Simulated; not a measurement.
# ZnOs₃: from a trial structure to a relaxed crystal

Theory: DFT PBE, scalar-relativistic, plane waves, PAW. Cutoff 420 eV, Γ-centred k mesh, Gaussian smearing, no spin polarisation in the final step.

ZnOs₃ was placed on the BiF3 (D0_3) structure type (Fm-3m, No. 225), with Zn in place of Bi, Os in place of F, at a guessed volume.

```xyz
4
Lattice="0.0000 3.1364 3.1364 3.1364 0.0000 3.1364 3.1364 3.1364 0.0000" Properties=species:S:1:pos:R:3 pbc="T T T"
Zn    0.0000    0.0000    0.0000
Os    3.1364    3.1364    3.1364
Os    1.5682    1.5682    1.5682
Os    4.7046    4.7046    4.7046
```

Cell and atoms relax at zero pressure; the relaxation can't lower the symmetry of the start. After a coarse first stage the cell is made exact in the group found at 0.06 Å.

Formation energies are uncorrected and refer to the elements' standard structures at the same level.

Question: Which crystal results?

Answer: It keeps Fm-3m (No. 225). The result has the BiF3 (D0_3) structure. Conventional cell: a = 6.121 Å. Around Zn lie 8 Os at 2.65 Å and 6 Os at 3.06 Å; Os on Wyckoff site b (1 atom of the primitive cell) has 8 Os at 2.65 Å and 6 Zn at 3.06 Å; around Os on Wyckoff site c (2 atoms of the primitive cell) lie 4 Os at 2.65 Å, 4 Zn at 2.65 Å and 6 Os at 3.06 Å.

Space group Fm-3m (No. 225). a = 6.121 Å, b = 6.121 Å, c = 6.121 Å, α = 90.00°, β = 90.00°, γ = 90.00°
| atom | site | symmetry | x | y | z |
| --- | --- | --- | --- | --- | --- |
| Zn | 4a | m-3m | 0.0000 | 0.0000 | 0.0000 |
| Os | 4b | m-3m | 0.5000 | 0.0000 | 0.0000 |
| Os | 8c | -43m | 0.2500 | 0.7500 | 0.7500 |

Question: What are its volume, energy, density and gap?

Answer: The volume per atom is 14.33 Å³ and the density is 18.42 g/cm³. The energy over the elements is 0.51 eV/atom and the gap on the 14×14×14 mesh is 0 eV (a metal).

The final run used a 14×14×14 mesh on its 4-atom cell and 0.10 eV smearing. The k mesh leaves about 4 meV/atom of noise in metals. Spin–orbit coupling is left out. Symmetry constrained the relaxation, so the result can be a saddle point.

Cost: 3 runs of about 0.71 core-minutes in all, on Arm Neoverse V2 (shared hosts).